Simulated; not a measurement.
# Computed properties of AlP

```
Al P
1.0
     3.88722    0.00000    0.00000
    -1.94361    3.36643    0.00000
     0.00000    0.00000    6.38113
Al P
2 2
Direct
  0.33333 0.66667 0.00056
  0.66667 0.33333 0.50056
  0.33333 0.66667 0.37544
  0.66667 0.33333 0.87544
```

Atom numbers follow the list: Al1, Al2, P3, P4.

The cell was built from the wurtzite type and relaxed in the same program, and has space group P6_3mc; it needn't be a known or the stable phase.

Levels of theory: DFT, PBE, all-electron LAPW, scalar-relativistic; DFT, PBE, PAW with the program's default frozen-core files, scalar-relativistic; DFT, PBE, all-electron PAW with datasets made for the crystal, scalar-relativistic.

For LAPW: a Γ-centred 10×10×6 k mesh, Fermi–Dirac smearing of 0.03 eV, basis error target 1 meV/atom, no spin polarisation. PAW takes a cutoff of 420 eV at this cell. The crystal-made all-electron datasets (AE datasets) take a cutoff of 180 eV at this cell. The runs share mesh, smearing and spin set-up. Values come from LAPW unless marked.

```
Band gap                                                                                                               : 1.96 eV, indirect from Γ to M (0.5, 0, 0)
Smallest direct gap on the path                                                                                        : 2.35 eV
Löwdin charges (with 0.12 e of the cell spilling out of the atomic basis, so their sizes and signs hang on that basis) : Al1 0.38, P3 -0.32 e
Bader charges (from the PAW run)                                                                                       : Al1 +2.09, P3 -2.09 e
Field gradients Vzz (crystal-made datasets)                                                                            : Al1 0.10 (η = 0.00), P3 0.31 (η = 0.00) in 10²¹ V/m²
Volume per atom                                                                                                        : 20.88 Å³
Pressure at this cell                                                                                                  : 0.00 GPa
```

Run times: 3 timed runs behind this (inputs of 4 atoms) took 11 to 32 s of wall time each, on one thread (processor not recorded). Launch command: `dft run input.yaml --threads 1 --pin off --max-ram 3072MiB --backend cpu --events-out ev --progress --plain --runs-dir out`. The program was a development build.
